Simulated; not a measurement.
## Two states of RbVF3

```
Rb F V
1.0
     4.23417    0.00000    0.00000
    -0.00297   -5.84532    0.00000
     0.00000    0.00000   18.65616
Rb F V
1 3 1
Cartesian
  4.1624 -2.2657 10.0864
  4.2313 -4.9876 10.0024
  2.3253 -0.8021 8.6479
  2.0787 -3.7883 8.5000
  2.1160 -5.0963 10.1562
```

Level: r2SCAN, dipole correction along c; 500 eV; 4×3×1 (shifted by 0.5, 0, 0 steps) mesh; fermi-dirac occupations (width 0.1 eV); the program, fixed geometry.

State A: V5 up (collinear spin). State B: no moments (no spin polarisation).

Question: Which state is lower, and how do they differ?

Answer: State A is lower by 441.5 meV an atom at zero smearing; in free energy at this smearing B lies +423.0 meV an atom from A.

```json
{"state": "A", "free energy (meV/atom)": "0.0", "largest moment in a small sphere (μB)": "2.13", "net moment (μB/cell)": "3.00", "gap on mesh (eV)": "0.36", "pressure (GPa)": "-1.8", "largest force (eV/Å)": "6.36"}
{"state": "B", "free energy (meV/atom)": "423.0", "largest moment in a small sphere (μB)": "0.00", "net moment (μB/cell)": "0.00", "gap on mesh (eV)": "metal", "pressure (GPa)": "-2.1", "largest force (eV/Å)": "6.79"}
```

Origin: a slab in vacuum, so it need not be a known compound. Caveats: the exchange-correlation potential is rough where the density is thin; an odd or shifted mesh can miss the band edges, so this level's true gap may be smaller; atoms or cell far from equilibrium; stress is the mean over slab and vacuum; odd electron count without spin polarisation, so a magnetic state may lie lower; correlation that this level lacks may open a gap in such a compound; the k mesh is coarse if the cell is a metal.

Time and hardware: of two timed runs behind this (inputs of 5 atoms), the shorter took 58 s of wall time and the longer 3.2 min, on one thread (processor not recorded). The program was a development build.
